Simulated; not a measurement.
# Relaxing zirconium (beta-Sn type)

Level of theory: DFT, PBE, plane waves (420 eV) with PAW, scalar-relativistic.

k-point mesh 12×12×8, Fermi-Dirac smearing 0.05 eV, starting moments 1.00 ×2 μB. Cell and atoms relax.

Starting structure:

```yaml
crystal:
  lattice:
    - [-2.8183043902, 2.8183043902, 1.538794197]
    - [2.8183043902, -2.8183043902, 1.538794197]
    - [2.8183043902, 2.8183043902, -1.538794197]
  atoms:
    - { symbol: Zr, position: [0.0, 0.0, 0.0], spin: 1.0 }
    - { symbol: Zr, position: [0.75, 0.25, 0.5], spin: 1.0 }
hamiltonian:
  xc: pbe
  pseudopotentials:
    kind: paw
    paw:
      Zr: "pseudopotentials/Zr.paw"
basis:
  ecutwfc: 420
  fft_grid_basis: typed
kpoints:
  mp_grid: { grid: [12, 12, 8], shift: [0, 0, 0] }
magnetization:
  spin_polarized: true
scf:
  occupations: { method: fermi_dirac, width: 0.05 }
relax:
  max_steps: 60
  f_tol: 0.01
  cell: {}
```

Task: What cell does the relaxation end in?

Result: P6_3/mmc with a = 3.233 Å, c = 5.168 Å (c/a = 1.598); 23.40 Å³ per atom against 24.44 at the start (-4.3 %).

The cell has left the beta-Sn structure type; it ends in P6_3/mmc.

Task: How much energy does the relaxation gain?

Result: 490.9 meV per atom.

The k-point mesh keeps fewer symmetry operations than the starting structure has, so the cell can leave it.

Task: Which magnetic state does it end in?

Result: non-magnetic.

Timing: a run of the PBE relaxation behind this (2 atoms in its input) took 3.2 min (wall time) on 2 threads of Intel Xeon 6975P-C (Granite Rapids), with a peak memory of 0.7 GiB. Launch command: `dft run input.yaml --threads 2 --pin off --max-ram 6144MiB --backend cpu --events-out ev --progress --plain --runs-dir out`. The host was shared, so the time is rough. The program was a development build.
